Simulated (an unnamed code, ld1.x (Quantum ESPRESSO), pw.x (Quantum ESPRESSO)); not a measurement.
Equation-of-state test of one TM potential (phosphorus (P))

* Element: P (Z = 15)
* Generator: ld1.x (Quantum ESPRESSO) 7.5
* Type: norm-conserving Troullier–Martins (Kleinman–Bylander form)
* Functional: PBE
* Relativity: scalar-relativistic
* Frozen core: [Ne]
* Valence charge: 5
* Reference configuration: 3s2 3p3
* Partial waves: 3p (bound): rc 1.95 bohr; 3s (bound): rc 1.75 bohr
* Local potential: the s channel
* Core correction: Bessel-smoothed model core inside 1.20 bohr

Atomic tests: cutoffs needed: 21 Ry and 45 Ry (the cutoffs (Ry, on a coarse ladder) from which the occupation-weighted sum of valence levels, in a spherical-Bessel basis at the reference potential, stays within 10 and 1 mRy of its value at 400 Ry); ghost test: no extra level below or beside the all-electron valence levels (p, s, d, f tested) (spherical-Bessel basis up to 400 Ry, 20 bohr box); largest excitation error: +198 meV (all-electron minus pseudo) for 3s1 3p0, out of 7 test configurations.

Crystal test: diamond P in pw.x 7.5, no spin, 8³ k-points, Fermi–Dirac smearing 0.01 Ry, cutoffs 55/220 Ry. The lattice is a test structure that the element need not adopt, and mesh and smearing are coarse.

pw.x input:

```
&control
  calculation='scf', prefix='x', pseudo_dir='./', outdir='./tmp', tstress=.true., disk_io='low'
/
&system
  ibrav=0, nat=2, ntyp=1, ecutwfc=55, ecutrho=220, nbnd=12,
  occupations='smearing', smearing='fd', degauss=0.01
/
&electrons
  conv_thr=1e-09, mixing_beta=0.4, electron_maxstep=70
/
ATOMIC_SPECIES
P 1.0 P.UPF
CELL_PARAMETERS angstrom
  0.00000000 2.75668895 2.75668895
  2.75668895 0.00000000 2.75668895
  2.75668895 2.75668895 0.00000000
ATOMIC_POSITIONS crystal
P 0.0000 0.0000 0.0000
P 0.2500 0.2500 0.2500
K_POINTS automatic
8 8 8 0 0 0
```

```bash
pw.x < P.scf.in > P.scf.out
```

Problem. How does the run end?

Solution. It converges; the pressure is 7.35 GPa against -0.21 GPa from all-electron LAPW. This is a poor potential for the solid. The log shows:

```
     lattice parameter (alat)  =       7.3672  a.u.
     unit-cell volume          =     282.7417 (a.u.)^3
     number of electrons       =        10.00
     number of Kohn-Sham states=           12
     kinetic-energy cutoff     =      55.0000  Ry
     charge density cutoff     =     220.0000  Ry
     scf convergence threshold =      1.0E-09
     Exchange-correlation= PBE
     number of k points=    29  Fermi-Dirac smearing, width (Ry)=  0.0100
     iteration #  1     ecut=    55.00 Ry     beta= 0.40
     total energy              =     -33.35886991 Ry
     estimated scf accuracy    <       0.01398224 Ry
     iteration #  2     ecut=    55.00 Ry     beta= 0.40
     total energy              =     -33.35798592 Ry
     estimated scf accuracy    <       0.00399388 Ry
     iteration #  3     ecut=    55.00 Ry     beta= 0.40
     total energy              =     -33.35813475 Ry
     estimated scf accuracy    <       0.00006860 Ry
     iteration #  4     ecut=    55.00 Ry     beta= 0.40
     total energy              =     -33.35814093 Ry
     estimated scf accuracy    <       0.00000031 Ry
     iteration #  5     ecut=    55.00 Ry     beta= 0.40
     total energy              =     -33.35814104 Ry
     estimated scf accuracy    <       0.00000013 Ry
     iteration #  6     ecut=    55.00 Ry     beta= 0.40
     total energy              =     -33.35814105 Ry
     estimated scf accuracy    <          7.8E-09 Ry
     iteration #  7     ecut=    55.00 Ry     beta= 0.40
     the Fermi energy is     6.8685 ev
!    total energy              =     -33.35814105 Ry
     estimated scf accuracy    <          2.4E-10 Ry
     smearing contrib. (-TS)   =      -0.00717183 Ry
     The total energy is F=E-TS. E is the sum of the following terms:
     one-electron contribution =       4.04870679 Ry
     hartree contribution      =       2.54482066 Ry
     xc contribution           =     -14.09309649 Ry
     ewald contribution        =     -25.85140018 Ry
     convergence has been achieved in   7 iterations
          total   stress  (Ry/bohr**3)                   (kbar)     P=       73.55
```

One of the runs behind this took 1.9 s on one thread of Intel Xeon Platinum 8488C. The machine was shared with other jobs.
